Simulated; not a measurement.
## Be2SO3: competing structures

Computed with DFT PBE, scalar-relativistic, plane waves, PAW. Settings: cutoff 420 eV, Γ-centred meshes spaced at most about 0.3 Å⁻¹, and about 0.25 Å⁻¹ or finer for metals (2π included), Gaussian smearing. Spin is collinear in cells that carry moments; the others ran without spin or lost their moments.

The zero of energy is the elements' standard structures at the same level (O₂ as a molecule); no fitted shifts are applied.

All energies are static (0 K, no zero-point motion). Only the structures computed here compete, so a lower one can exist. Weakly bound directions are ill-defined at this level, which has no dispersion term (P6/mmm at 12.2 Å³/atom, P-3m1, P6/mmm at 13.9 Å³/atom), and this can change margins and order among such cells. The reference form of S is held partly by dispersion forces, which this level lacks. Another magnetic order may lie lower.

Invented guesses were relaxed alike, and ends that match in structure, energy and magnetic state were merged. ΔE counts from the first row. Coordination counts O or S atoms around Be (for each partner element, those within 1.25 times its shortest distance or 1.15 times the sum of covalent radii, where it is the nearest in units of that sum or under 1.3; a plus sign parts groups by distance over the sum of covalent radii). The ends were matched against large subsets of the Crystallography Open Database and the Materials Project, so a missing match doesn't prove that a structure is unreported.

| # | reached from | type and space group | atoms | Å³/atom | coordination | ΔE (meV/atom) | gap on mesh (eV) | moments | in databases |
| --- | --- | --- | --- | --- | --- | --- | --- | --- | --- |
| 1 | random cell | P6/mmm (No. 191) | 6 | 12.2 | Be 3 | 0 | 0.00 | none | no match |
| 2 | NaFe2O3 type (P-3m1) | P-3m1 (No. 164) | 6 | 7.7 | Be 6 | 118 | 0.00 | none | no match |
| 3 | random cell | P6/mmm (No. 191) | 6 | 8.2 | Be 6 | 225 | 0.00 | none | no match |
| 4 | CsCu3S2 type (P-3m1), changed on relaxing | P6/mmm (No. 191) | 6 | 13.9 | Be 3 | 237 | 0.00 | parallel, 2.0 μB | no match |
| 5 | Mg3HgAu2 type (P4/mmm) | P4/mmm (No. 123) | 6 | 9.0 | Be 4+1 | 283 | 0.00 | parallel, 0.4 μB | no match |
| 6 | LuCo3B2 type (P6/mmm) | P6/mmm (No. 191) | 6 | 8.3 | Be 6 | 457 | 0.00 | none | no match |

The lowest: Space group P6/mmm (No. 191), hexagonal, a = 5.147 Å, c = 3.182 Å. Around Be lie 3 O at 1.49 Å, 3 Be at 2.97 Å and 3 S at 2.97 Å; S has 6 O at 2.57 Å, 6 Be at 2.97 Å and 2 S at 3.18 Å (long against covalent radii, as for large ions); O is surrounded by 2 Be at 1.49 Å, 4 O at 2.57 Å and 2 S at 2.57 Å. Its energy over the elements is −1.15 eV/atom. It lies below the elements, which doesn't yet make it stable against other compounds or structures. An observed structure of this formula, if there is one, may be missing.

Space group P6/mmm (No. 191). a = 5.147 Å, b = 5.147 Å, c = 3.182 Å, α = 90.00°, β = 90.00°, γ = 120.00°
```
atom  site  symmetry       x       y       z
  Be    2d      -6m2  0.3333  0.6667  0.5000
   S    1b     6/mmm  0.0000  0.0000  0.5000
   O    3g       mmm  0.5000  0.0000  0.5000
```

The second: Space group P-3m1 (No. 164), trigonal, a = 2.635 Å, c = 7.673 Å. Around Be lie 6 O at 1.78–1.87 Å; around S lie 6 O at 2.38 Å and 6 S at 2.64 Å; O on a site of symmetry 3m is surrounded by 3 Be at 1.78 Å and 3 S at 2.38 Å; O on a site of symmetry -3m is surrounded by 6 Be at 1.87 Å. Counting O or S atoms around Be, the first has Be 3 and the second has Be 6. Cells relaxed within their symmetry can be saddle points.

```xyz
6
Lattice="2.6351 0.0000 0.0000 -1.3176 2.2821 0.0000 0.0000 0.0000 7.6734" Properties=species:S:1:pos:R:3 pbc="T T T"
Be    0.0000    1.5214    1.0870
Be    1.3176    0.7607    6.5864
S     0.0000    0.0000    3.8367
O     0.0000    1.5214    5.6642
O     1.3176    0.7607    2.0092
O     0.0000    0.0000    0.0000
```

Some candidate types were left out of the draw beforehand, so a known form may be missing.
